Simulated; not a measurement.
# Cs₃AlF₆ single point

Input file of the program:

```yaml
crystal:
  lattice:
    - [-0.006314, 4.512193, 4.53867]
    - [4.599905, -0.077167, 4.609522]
    - [4.660169, 4.643309, -0.137431]
  atoms:
    - { symbol: Cs, position: [0.743223, 0.751359, 0.740323] }
    - { symbol: Cs, position: [0.239955, 0.216845, 0.268847] }
    - { symbol: Cs, position: [0.018675, 0.007903, 0.991272] }
    - { symbol: Al, position: [0.495069, 0.525185, 0.497125] }
    - { symbol: F, position: [0.288963, 0.740955, 0.675516] }
    - { symbol: F, position: [0.66612, 0.333784, 0.695367] }
    - { symbol: F, position: [0.666672, 0.332369, 0.298811] }
    - { symbol: F, position: [0.317294, 0.696069, 0.311694] }
    - { symbol: F, position: [0.70256, 0.683933, 0.317328] }
    - { symbol: F, position: [0.29164, 0.321686, 0.701556] }
kpoints:
  mp_grid: { grid: [4, 4, 4], shift: [0.0, 0.0, 0.5] }
magnetization:
  spin_polarized: false
scf:
  occupations: { method: fermi_dirac }
  lower_state_search: "off"
  max_iter: 200
hamiltonian:
  pseudopotentials: { kind: paw }
  xc: pbe
basis:
  ecutwfc: 420
  fft_grid_basis: typed
output:
  forces: true
  stress: true
  eigenvalues: true
  populations: true
  elf: true
  write_potential: true
  volumetric_format: npy
  dos:
    e_range: [-12, 8]
    de: 0.05
    projected: { site_lists: { Al: [Al], Cs: [Cs], F: [F] } }
checkpoint:
  read: saved_state
```

The run starts from an earlier solution of this cell. 

Output (shortened):

```
SCF iter   1: F=—  Δρ=3.46e-4  dr2=1.29e-4
SCF iter   2: F=—  Δρ=1.80e-4  dr2=3.82e-5
SCF iter   3: F=—  Δρ=8.52e-5  dr2=9.59e-6
SCF iter   4: F=—  Δρ=1.77e-5  dr2=3.91e-7
SCF iter   5: F=-22413.8007 eV  Δρ=8.60e-6  dr2=8.49e-8
Free energy (F): -22413.8007 eV
Harris-Foulkes:  -22413.8007 eV  (|F-HF|=1.17e-8)
Internal energy: -22413.8007 eV  (E = F + TS)
E sigma→0 (E₀):  -22413.8007 eV
Fermi energy:    6.2994 eV
--- Per-component energies (eV) ---
  E_band       = -289.1604
  E_kinetic    = 1708.9019
  E_local      = -4978.3973  (includes V_loc(G=0)·N_el)
  E_nonlocal   = 541.1028
  E_hartree    = 1968.3709
  E_xc         = -1050.0560
  E_vxc        = -1033.2055  (∫ρ·V_xc dr)
  E_paw        = -16872.5688  (= ΣΔE_a)
  E_vpaw       = -464.3324  (= ΣTr[D̂ρ^β])
  E_aug_tail   = 0.0125  (compensation charges beyond the density's cutoff)
  E_ewald      = -3731.1666
  E_smearing   =  0.0000  (= −TS)
--- Stress (GPa, compression-positive) ---
        3.9904      -0.2781       0.1853
       -0.2781       7.8499       0.6844
        0.1853       0.6844       5.0202
  P = ⅓ Tr σ = 5.6202 GPa (56.202 kbar)
```

Absolute energies hang on the potentials; compare differences alone.

Origin: a strained cell with displaced atoms, so it need not be a known compound. Caveats: atoms or cell far from equilibrium.

The run behind this (10 atoms in its input) needed 34 s of wall time on 2 threads (processor not recorded). The program was a development build.
